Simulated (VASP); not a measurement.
Wanted: the native input for a VASP 6.6.1 run.

```yaml
Task: single point
Functional: PBE
Potentials_or_basis: VASP PAW PBE potentials, release 64 (Zr_sv, Si)
Cutoff: 520 eV
k_mesh: 2 × 2 × 4
Occupations: fermi-dirac, width 0.05 eV
Spin: no spin polarisation
Dipole_correction: no
Further_INCAR_settings: ALGO = Fast; EDIFF = 1e-06; NBANDS = 55
```

The structure of Zr3Si2 lies in POSCAR:

```
Zr3Si2
1.0
    7.4769590000     -0.0317840000      0.0020390000
   -0.0317840000      7.3384770000     -0.0133470000
    0.0010240000     -0.0067050000      3.5273540000
Zr Si
6 4
Direct
    0.9962535857      0.9995653238      0.0185257384
    0.4924664353      0.4983626974      0.9927873720
    0.1857857035      0.6862328824      0.4962284288
    0.3296214624      0.1761487584      0.4966328753
    0.8233903943      0.3251899537      0.4966973594
    0.6781456124      0.8138199502      0.4790166555
    0.3723153063      0.8829132645      0.0099947701
    0.1224608959      0.3792640553      0.9887023927
    0.6316726022      0.1100272986      1.0302338676
    0.8772683278      0.6187944595     -0.0015194677
```

The cell was built by a generator and needn't be a form met in nature.

These files were run (other wordings do the same):

INCAR

```
SYSTEM = Zr3Si2
PREC = Accurate
ENCUT = 520
EDIFF = 1E-6
ISMEAR = -1
SIGMA = 0.05
LREAL = .FALSE.
LASPH = .TRUE.
NELM = 100
ALGO = Fast
ISIF = 2
LWAVE = .FALSE.
LCHARG = .FALSE.
GGA = PE
NBANDS = 55
```

KPOINTS

```
Automatic mesh
0
G
  2 2 4
  0 0 0
```

Potentials or basis: VASP PAW PBE potentials, release 64 (Zr_sv, Si).

The run is started by

```bash
$ cat potpaw_PBE.64/Zr_sv/POTCAR potpaw_PBE.64/Si/POTCAR > POTCAR
$ mpirun -np 1 vasp_std > vasp.out
```

It gave:

```
Pressure               : -4.1 GPa
Largest force          : 1.488 eV/Å
Band gap on the k mesh : none (metal or under the smearing width)
```

Caveat: the k mesh is coarse (spacing up to 0.45 Å⁻¹), so the values aren't converged; forces of over 1 eV/Å show positions far from the minimum, so gaps and moduli don't describe the material at rest.

It took 100 s on 1 thread of Intel(R) Xeon(R) 6975P-C (Granite Rapids), on a shared host, peak memory 0.33 GiB.
